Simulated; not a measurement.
## TiP: energy above given cell and pressure as volume ratio varies

Plane-wave density functional theory, PAW datasets, Gaussian smearing 0.05 eV: equation of state, the given cell scaled in volume with shape and atoms relaxed at each volume. The results are calculated, by an electronic-structure code.

The cell before it is scaled or strained (space group F-43m, No. 216):
```
cell vectors (Å)
   0.0000     2.7686     2.7686
   2.7686     0.0000     2.7686
   2.7686     2.7686     0.0000
atoms (fractions of the cell vectors)
Ti  0.00000  0.00000  0.00000
P   0.25000  0.25000  0.25000
```

Settings of every row: paw set soft_2; functional r2SCAN; spin treatment none; moment partition spheres; spin axis none; wave cutoff 500 eV; k mesh 10x10x10; symmetry use detected.

Atom hubbard u: 0 on all atoms.

Limits: the cell comes from a prototype or a list of computed structures and needn't be the stable phase.

```
row  volume ratio  V (Å³/atom)  energy above given cell (meV per atom)  pressure (GPa)
  1          0.96       20.373                                   10.49           4.094
  2          0.98       20.797                                    2.54           1.947
  3             1       21.222                                       0               0
  4          1.02       21.646                                    2.38          -1.768
  5          1.04        22.07                                       ?               ?
  6          1.07       22.707                                   26.94          -5.501
```

Question: what energy above given cell and pressure should row 5 give?

Worked fit of energy above given cell. Take u = (V_r/V)^(2/3) − 1 with V_r = 21.222 Å³ an atom, which is twice the finite (Eulerian) strain; such expansions in the strain, on which the Birch-Murnaghan equation of state is built, carry the rest volume and the bulk modulus. The shown rows have u = 0.02759, 0.01358, 0, -0.0131, -0.04409. Least squares give energy above given cell = −0.002 − 1.18 × u + 13832.1 × u² meV per atom; a straight line predicts inner rows, each left out in turn, worse (root mean square 8.6 against 0.01 meV per atom). The rows lie off it by 0.00, 0.01, 0.00, -0.01, 0.00. Its lowest point lies at u = 0.0000, or V = 21.22 Å³ an atom, and the curvature there gives the bulk modulus with shape and atoms relaxed, B = (4/9)(1 + u)² E″(u)/V = 92.8 GPa. The withheld row has u = -0.02578, so the fit gives −0.002 − 1.18 × (-0.02578) + 13832.1 × (-0.02578)² = 9.22 meV per atom.

The calculation gave 9.21 meV per atom. The fit lies 0.01 meV per atom (0.037 % of the column's range) above it, one unit of the last digit.

Worked fit of pressure. Take u = (V_r/V)^(2/3) − 1 with V_r = 21.222 Å³ an atom, which is twice the finite (Eulerian) strain; such expansions in the strain, on which the Birch-Murnaghan equation of state is built, carry the rest volume and the bulk modulus. The shown rows have u = 0.02759, 0.01358, 0, -0.0131, -0.04409. Least squares give pressure = −0.0013 + 139.271 × u + 329.85 × u² GPa; a straight line predicts inner rows, each left out in turn, worse (root mean square 0.21 against 0.0036 GPa). The rows lie off it by 0.002, -0.004, 0.001, 0.001, 0.000. The pressure vanishes at u = 0.0000, or V = 21.22 Å³ an atom, and there the bulk modulus with shape and atoms relaxed is B = −V dP/dV = (2/3)(1 + u) dP/du = 92.9 GPa. The withheld row has u = -0.02578, so the fit gives −0.0013 + 139.271 × (-0.02578) + 329.85 × (-0.02578)² = -3.372 GPa.

The calculation gave -3.371 GPa. The fit lies 0.001 GPa (0.01 % of the column's range) below it, one unit of the last digit.

Run times: 6 of the runs behind this (r2SCAN single point; inputs of 2 atoms) took 3.3 to 24 s of wall time each (median 3.8 s), on 2 threads of Arm Neoverse V1. Launch command: `dft run input.yaml --threads 2 --pin off --max-ram 2662MiB --backend cpu --events-out ev --progress --plain --runs-dir out`. The hosts were shared, and the program was a development build.
